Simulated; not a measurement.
**YOF: the cell at several levels of theory**

An exercise on one series of results from a longer session: the logs are not shown, and one member is left open.

Code: an electronic-structure code. PAW datasets, plane waves, zero pressure. These are computed values for a spin-unpolarised cell that may be hypothetical; none is a measurement.

### The structure to begin with

This is the cell as the run starts from it, not yet at rest; its lengths are not the crystal's.

It is tetragonal, P4/nmm (No. 129); conventional cell a = 3.850 Å, c = 6.300 Å, 15.56 Å³ an atom. Near O stand 4 Y at 2.30 Å; near Y stand 4 O at 2.30 Å and 1 F at 2.35 Å; near F stand 1 Y at 2.35 Å.

The structure in full:

```
O Y F
1.0
     3.85000    0.00000    0.00000
     0.00000    3.85000    0.00000
     0.00000    0.00000    6.30000
O Y F
2 2 2
Direct
  0.50000 0.50000 0.00000
  0.00000 0.00000 0.00000
  0.50000 0.00000 0.80159
  0.00000 0.50000 0.19841
  0.50000 0.00000 0.42857
  0.00000 0.50000 0.57143
```

The first run:

input.yaml reads:

```yaml
crystal:
  lattice:
    - [3.85, 0.0, 0.0]
    - [0.0, 3.85, 0.0]
    - [0.0, 0.0, 6.3]
  atoms:
    - { symbol: O, position: [0.5, 0.5, 0.0] }
    - { symbol: O, position: [0.0, 0.0, 0.0] }
    - { symbol: "Y", position: [0.5, 0.0, 0.8015873016] }
    - { symbol: "Y", position: [0.0, 0.5, 0.1984126984] }
    - { symbol: F, position: [0.5, 0.0, 0.4285714286] }
    - { symbol: F, position: [0.0, 0.5, 0.5714285714] }
kpoints:
  mp_grid: { grid: [6, 6, 4] }
hamiltonian:
  xc: pbe
scf:
  occupations: { method: fermi_dirac, width: 0.02 }
relax:
  f_tol: 0.005
  cell: {}
```

Run with:

```bash
$ dft run input.yaml --threads 2 --pin off --max-ram 20275MiB --backend cpu --events-out ev --progress --plain --runs-dir out
```

Among the steps run: Relaxing with PBE; Relaxing with r2SCAN; Relaxation with PBEsol; Relaxing with LDA.

One table of the session follows, with a row left open; its other results are not shown here.

```
 level  a (Å)  c (Å)  volume (Å³/atom)
   PBE      ?      ?                 ?
r2SCAN  3.866  5.495            13.688
PBEsol  3.850  5.457            13.485
   LDA  3.781  5.426            12.931
```

Q: Estimate the row for PBE from the others.

**Answer.** a (Å): 3.930; c (Å): 5.501; volume (Å³/atom): 14.159. In the column «a (Å)» it is the highest.

From the start to the first minimum the volume moved by -9.0 %. LDA gives the smallest cell and PBE the largest; they differ by 9.5 % in volume, a mean of 3.1 % in length.

Wall-clock times with 6 atoms in the input: LDA relaxation, 12 s; PBEsol relaxation, 14 s; PBE relaxation, 18 s; r2SCAN relaxation, 32 s. They ran on 2 threads of AMD EPYC 7R13 (Zen 3). Each time covers all that its run computed. The hosts were shared with other jobs. The program was a development build.
